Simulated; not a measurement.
## BeTe, a known structure type with other elements, at an estimated volume

```
Be Te
1.0
     3.70000    0.00000    0.00000
    -1.85000    3.20430    0.00000
     0.00000    0.00000    5.66227
Be Te
2 2
Direct
  0.00000 0.00000 0.00000
  0.00000 0.00000 0.50000
  0.33330 0.66670 0.25000
  0.66660 0.33330 0.75000
```

Level: PBE, no spin polarisation; 420 eV; 10×10×6 Γ-centred mesh; gaussian occupations (width 0.0282 eV); the program, fixed geometry.

Stress: The pressure is 12.7 GPa (compression positive), so with the atoms held at these fractions the cell would first expand. The principal stresses 11.9, 11.9, 14.4 GPa differ, so its shape would change too.
Electronic structure: It is a metal, with about 0.49 states/eV a cell as the mean within 0.25 eV of the Fermi level, mostly Te p (64 %) and Be s (25 %).
Formation energy: 0.22 eV an atom against the elements' usual phases (free molecules for gases, crystals otherwise, with no correction for O₂ or N₂), so at this geometry it isn't bound against them. Relaxing would lower it.
Charges: Bader charges in e: Be +1.41, Te -1.41. In the mean Be gives up most and Te takes most.

Origin: a known structure type with other elements, at an estimated volume, so it need not be a known compound.

Time and hardware: the run behind this (4 atoms in its input) took 61 s on one thread (processor not recorded). The program was a development build.
